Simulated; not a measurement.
## Strain and the gap of ZnSnP2 (ordering on zincblende)

ZnSnP2, ordered on the zincblende lattice (R3m) with 4 atoms a cell, relaxed with r2SCAN in a PAW code. Space group R3m (No. 160), trigonal; conventional cell a = 4.002 Å, c = 19.589 Å, 22.64 Å³ an atom. Around Zn lie 4 P at 2.36–2.48 Å; around Sn lie 4 P at 2.46–2.57 Å; around P lie 3 Zn at 2.36 Å and 1 Sn at 2.46 Å; around P lie 1 Zn at 2.48 Å and 3 Sn at 2.57 Å.

The axes x, y and z are those of this cell:
```
Zn Sn P
1.0
     2.00094    1.15524    6.52963
    -2.00094    1.15524    6.52963
     0.00000   -2.31048    6.52963
Zn Sn P
1 1 2
Direct
  0.00884 0.00884 0.00884
  0.49215 0.49215 0.49215
  0.36666 0.36666 0.36666
  0.88235 0.88235 0.88235
```

Unstrained: The HSE06 gap is direct at Γ: 0.515 eV. Meshes: HSE06 6×6×6. Strains are changes of length per length. After each strain the atoms were relaxed again with r2SCAN within the symmetry that the strain leaves, so tilts or polar shifts that break it weren't tested; points keep the names that they have in the unstrained zone. These are computed values for a spin-unpolarised cell that may be hypothetical; none is a measurement.

Changes of the least gap in eV (an overlap counts as a negative gap):
```json
{"strain": "isotropic +1.0 % on every length", "volume change (%)": "+3.0", "space group": "R3m", "HSE06": "-0.135"}
{"strain": "epitaxial -0.5 % in the xy plane, free normal strain +0.25 %", "volume change (%)": "-0.7", "space group": "R3m", "HSE06": "+0.047"}
{"strain": "isotropic -2.0 % on every length", "volume change (%)": "-5.9", "space group": "R3m", "HSE06": "+0.256"}
{"strain": "epitaxial -4.0 % in the xy plane, free normal strain +1.97 %", "volume change (%)": "-6.0", "space group": "R3m", "HSE06": "+0.130"}
```

Isotropic +1.0 % on every length. HSE06: the gap goes from 0.515 to 0.380 eV (-0.135 eV); with HSE06 the top three valence levels at Γ, grouped 2+1 from the top over 554 meV, become 2+1 over 562 meV. For HSE06, dE_g/d ln V = -4.5 eV over this step.

Epitaxial -0.5 % in the xy plane, free normal strain +0.25 %. HSE06: the gap goes from 0.515 to 0.562 eV (+0.047 eV); with HSE06 the top three valence levels at Γ, grouped 2+1 from the top over 554 meV, become 2+1 over 608 meV.

Isotropic -2.0 % on every length. HSE06: the gap goes from 0.515 to 0.771 eV (+0.256 eV); it turns from direct (Γ) to indirect (Γ → F); least and direct gap lie within 0.04 eV, so its kind isn't settled; with HSE06 the top three valence levels at Γ, grouped 2+1 from the top over 554 meV, become 2+1 over 533 meV.

Epitaxial -4.0 % in the xy plane, free normal strain +1.97 %. HSE06: the gap goes from 0.515 to 0.645 eV (+0.130 eV); it turns from direct (Γ) to indirect (Γ → F); with HSE06 the top three valence levels at Γ, grouped 2+1 from the top over 554 meV, become 2+1 over 1085 meV.

Spin-orbit coupling is left out, which matters wherever the heavy atoms make up the band edges.

The splittings at Γ are without spin-orbit coupling, which regroups them where it is of like size or larger.

Cost: 5 timed runs behind this (HSE06 single point; inputs of 4 atoms) took 2.8 to 4 min of wall time each (median 3.5 min), on 4 threads of Arm Neoverse V1. Launch command: `dft run input.yaml --threads 4 --pin off --max-ram 4608MiB --backend cpu --events-out ev --progress --plain --runs-dir out`. The hosts were shared, and the program was a development build.
